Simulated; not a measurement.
## Structures of Ti$_{3}$H$_{2}$: which is lowest?

Plane-wave DFT with scalar-relativistic PAW potentials, cutoff 420 eV, Γ-centred meshes chosen by cell and gap, Gaussian smearing with energies taken to zero width. Every cell was relaxed (cell and atoms) in a run of its own, within the symmetry of its start. Functional: PBE.

Relaxed structures (starts from databases or built by putting these elements on another compound's sites):
A. Pn-3m, 10 atoms in the computed cell, a = 4.976 Å; sites (symmetry × multiplicity) Ti -42.m × 6, H .-3m × 4; start: built
B. P-3m1, 5 atoms in the computed cell, a = 2.938 Å, c = 7.262 Å; sites (symmetry × multiplicity) Ti -3m. × 1 + 3m. × 2, H 3m. × 2; start: built

Problem. Rank them by energy. Could pressure change the order?

Solution.
| structure | group | E − E(lowest) (meV/atom) | V (Å³/atom) | gap on mesh (eV) |
| --- | --- | --- | --- | --- |
| B | P-3m1 | 0.0 | 10.85 | 0.00 |
| A | Pn-3m | 551 | 12.32 | 0.00 |

B is lowest, 551 meV/atom under A. The lowest is also the densest of these, so pressure wouldn't bring one of the others in at first order. Other structures may lie lower than all of these, and vibrations aren't counted.

Of two timed runs behind this (PBE cell relaxation; inputs of 5 to 10 atoms), the shorter took 35 s of wall time and the longer 43 s, on one thread of Arm Neoverse V2. Launch command: `dft run input.yaml --threads 1 --pin off --max-ram 2560MiB --backend cpu --events-out ev --progress --plain --runs-dir out`. The hosts were shared with other jobs. The program was a development build.
